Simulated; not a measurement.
**MoS2 single point**

input.yaml

```yaml
crystal:
  lattice:
    - [1.577044, 2.751322, -0.00219]
    - [-1.592073, 2.759999, -0.013266]
    - [0.043993, -0.035441, 12.422973]
  atoms:
    - { symbol: Mo, position: [0.33888, 0.393159, 0.262502] }
    - { symbol: Mo, position: [0.678014, 0.553512, 0.743371] }
    - { symbol: S, position: [0.341404, 0.363394, 0.638727] }
    - { symbol: S, position: [0.617476, 0.761074, 0.121921] }
    - { symbol: S, position: [0.282489, 0.34777, 0.883083] }
    - { symbol: S, position: [0.585585, 0.686816, 0.395421] }
kpoints:
  mp_grid: { grid: [7, 6, 2], shift: [0.5, 0.0, 0.5] }
magnetization:
  spin_polarized: false
scf:
  occupations: { method: gaussian, width: 0.1177 }
  lower_state_search: "off"
  max_iter: 200
hamiltonian:
  pseudopotentials: { kind: paw }
  xc: pbe
basis:
  ecutwfc: 420
  fft_grid_basis: typed
output:
  forces: true
  stress: true
  eigenvalues: true
  populations: true
  elf: true
  write_potential: true
  volumetric_format: npy
  dos:
    e_range: [-12, 8]
    de: 0.05
    projected: { site_lists: { Mo: [Mo], S: [S] } }
checkpoint:
  read: saved_state
```

The run starts from an earlier solution of this cell. 

Output (shortened):

```
Free energy (F): -13521.7162 eV
Harris-Foulkes:  -13521.7162 eV  (|F-HF|=1.28e-6)
Internal energy: -13521.7116 eV  (E = F + TS)
E sigma→0 (E₀):  -13521.7139 eV
Entropy (-TS):   -0.0046 eV (-0.773 meV/atom)
Fermi energy:    10.9932 eV
--- Per-component energies (eV) ---
  E_band       = -319.3230
  E_kinetic    = 1316.3179
  E_local      = -3946.6464  (includes V_loc(G=0)·N_el)
  E_nonlocal   = 401.2945
  E_hartree    = 1513.8103
  E_xc         = -756.8309
  E_vxc        = -809.7126  (∫ρ·V_xc dr)
  E_paw        = -8804.1991  (= ΣΔE_a)
  E_vpaw       = -308.1881  (= ΣTr[D̂ρ^β])
  E_aug_tail   = 0.0000  (compensation charges beyond the density's cutoff)
  E_ewald      = -3245.4580
  E_smearing   = -0.0046  (= −TS)
--- Forces (eV/Å), atoms counted from 1 ---
  atom   1  Mo    -1.4178    -3.2146    -2.0618
  atom   2  Mo    -3.3214     8.0259     9.0050
  atom   3  S      1.4535    -7.4800    -8.2955
  atom   4  S      1.0161     0.1578     2.3307
  atom   5  S      1.8352    -0.4938    -0.7513
  atom   6  S      0.4344     3.0048    -0.2272
--- Stress (GPa, compression-positive) ---
        1.2575       4.5772       0.4860
        4.5772      15.9866      19.7553
        0.4860      19.7553       9.7667
  P = ⅓ Tr σ = 9.0036 GPa (90.036 kbar)
--- Löwdin populations: 6 sites ---
  site symbol       q [e]
     0     Mo     13.6469
     1     Mo     13.7937
     2      S      5.8638
     3      S      6.1024
     4      S      6.1071
     5      S      6.0649
  spilling = 0.0081 (of n_electrons = 52.0000)
```

Origin: a cell with some sites substituted, so it need not be a known compound. Caveats: atoms or cell far from equilibrium.

Timing: the run behind this (6 atoms in its input) took 17 s on 2 threads (processor not recorded). The program was a development build.
